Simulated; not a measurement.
input.yaml

```yaml
crystal:
  lattice:
    - [2.4764393796, 0.0, 0.0]
    - [0.0, 2.4764393796, 0.0]
    - [0.0, 0.0, 2.4764393796]
  atoms:
    - { symbol: Rh, position: [0.0, 0.0, 0.0] }
hamiltonian:
  xc: blyp
  pseudopotentials:
    kind: paw
    paw:
      Rh: "pseudopotentials/Rh.paw"
basis:
  ecutwfc: 420
  fft_grid_basis: typed
kpoints:
  mp_grid: { grid: [14, 14, 14], shift: [0, 0, 0] }
magnetization:
  spin_polarized: false
scf:
  occupations: { method: fermi_dirac, width: 0.1 }
  lower_state_search: "off"
output:
  stress: true
  write_density: true
  write_potential: true
  elf: true
  volumetric_format: npy
```

Output

```
Engine: dft, x86_64-unknown-linux-gnu
Pseudopotentials: kind: paw
Pseudopotential: Rh, paw, valence charge 17, recommended cutoff 420 eV (normal) 
Functional definition: BLYP
  parameter beta = 0.0042
  parameter a = 0.04918
  parameter b = 0.132
  parameter c = 0.2533
  parameter d = 0.349
  exchange = b88_x(beta = beta)
  correlation = lyp_c(a = a, b = b, c = c, d = d)
Crystal: 1 atoms, lattice volume = 15.187 Å³
Basis set: ecut = 420 eV, 305 PW (Γ), exchange–correlation on 36×36×36 points (8 copies of the dense FFT grid, shifted against one another)
Bands: 13, of which v1, the nominal top of the filled ones, is band 9 counted from 1 (8 counted from 0)
Symmetry: 48 space group operations
Space group: Pm-3m (ITA 221), of the structure as read, at distance tolerance 2.5e-5 Å
k-points: 120 of 2744
Non-local potential: Rh, projectors of the file, l = 0: 3, l = 1: 2, l = 2: 2, l = 3: 1
PAW form: soft (Blöchl's): semilocal exchange-correlation on the pseudo side does not see the compensation charge
PAW frozen core: Rh, regenerated for the run's functional, and the local potential with it (the file was generated under x = pbe(κ = 0.804, μ = 0.2195149727645171), c = pbe(β = 0.06672455060314922))
PAW one-centre angular grid: Rh, 590 points (default); XC on 64 Gauss nodes
Initial density: superposition of atomic densities (neutral atoms: chi_scale 0, normalization atom), corrected by the library's trained network
Initial wavefunctions: pseudopotential atomic-orbital guess
Functional: x = b88, c = lyp
SCF iter   1: F=—  HF=-6416.447910 eV  |F-HF|=—  |Δ(HF+E_count)|=         —  Δρ=1.75e-2  dr2=5.15e-2  ethr=1.77e-3  ⟨swp⟩=4.9  Hψ=8522  notcnv=0
SCF iter   2: F=—  HF=-6416.436775 eV  |F-HF|=—  |Δ(HF+E_count)|=   1.11e-2  Δρ=7.18e-3  dr2=9.03e-3  ethr=3.03e-4  ⟨swp⟩=1.6  Hψ=2628  notcnv=0
SCF iter   3: F=—  HF=-6416.434639 eV  |F-HF|=—  |Δ(HF+E_count)|=   2.14e-3  Δρ=1.66e-3  dr2=2.10e-4  ethr=5.31e-5  ⟨swp⟩=2.3  Hψ=1969  notcnv=0
SCF iter   4: F=—  HF=-6416.434724 eV  |F-HF|=—  |Δ(HF+E_count)|=   8.45e-5  Δρ=2.01e-4  dr2=3.41e-6  ethr=1.23e-6  ⟨swp⟩=2.4  Hψ=2478  notcnv=0
SCF iter   5: F=—  HF=-6416.434741 eV  |F-HF|=—  |Δ(HF+E_count)|=   1.73e-5  Δρ=2.23e-5  dr2=6.68e-8  ethr=2.01e-8  ⟨swp⟩=2.5  Hψ=2360  notcnv=0
SCF iter   6: F=-6416.434741 eV  HF=-6416.434741 eV  |F-HF|=1.66e-10  |Δ(HF+E_count)|=   4.16e-9  Δρ=1.99e-6  dr2=4.73e-10  ethr=3.93e-10  ⟨swp⟩=5.3  Hψ=8648  notcnv=0
SCF 1 converged in 6 iterations: F = -6416.434741 eV  dr2 = 4.73e-10
SCF converged after 6 iterations
Free energy (F): -6416.434741 eV
Harris-Foulkes:  -6416.434741 eV  (|F-HF|=1.66e-10)
Internal energy: -6416.386298 eV  (E = F + TS)
E sigma→0 (E₀):  -6416.410519 eV
Entropy (-TS):   -0.048443 eV (-48.443 meV/atom)
Fermi energy:    20.343189 eV
--- Per-component energies (eV) ---
  E_band       = -115.778350
  E_kinetic    = 576.577285
  E_local      = -1780.017726  (includes V_loc(G=0)·N_el)
  E_nonlocal   = 357.785488
  E_hartree    = 638.089717
  E_xc         = -218.944398
  E_vxc        = -274.078571  (∫ρ·V_xc dr)
  E_paw        = -3606.017358  (= ΣΔE_a)
  E_vpaw       = -272.224070  (= ΣTr[D̂ρ^β])
  E_aug_tail   = 0.000839  (compensation charges beyond the density's cutoff)
  E_ewald      = -2383.948218
  E_core_change = 0.088071  (= ΣΔE_core)
  E_smearing   = -0.048443  (= −TS)
  E_closure    = -0.000000  (closes the sum)
  Σ components = -6416.434741   (vs F -6416.434741, Δ=0.00e0)
--- Stress (GPa, compression-positive) ---
       26.918733      -0.000000      -0.000000
        0.000000      26.918733       0.000000
        0.000000       0.000000      26.918733
  P = ⅓ Tr σ = 26.9187 GPa (269.187 kbar)
--- Band table (eV; the first three rows and the last of 120) ---
  k-point 0: bands = ["-58.2812", "-25.7093", "-25.7093", "-25.7093", "13.3056", "14.7470", "14.7470", "21.1708", "21.1708", "21.1708", "37.6374", "37.6374", "37.6374"]
  k-point 1: bands = ["-58.2759", "-25.7548", "-25.7055", "-25.7055", "13.4600", "14.7783", "14.8988", "21.0292", "21.0292", "21.1819", "36.6779", "37.9131", "37.9131"]
  k-point 2: bands = ["-58.2613", "-25.8811", "-25.6948", "-25.6948", "13.8561", "14.8670", "15.3911", "20.6507", "20.6507", "21.2132", "34.6878", "38.6799", "38.6799"]
  k-point 119: bands = ["-57.9720", "-26.3749", "-26.3749", "-26.3749", "15.4401", "15.4401", "15.4401", "23.0730", "23.0730", "30.8115", "33.0989", "33.0989", "33.0989"]
```

Cost: the BLYP equation of state behind this took 1 s (wall time) on 2 threads (processor not recorded). The program was a development build.
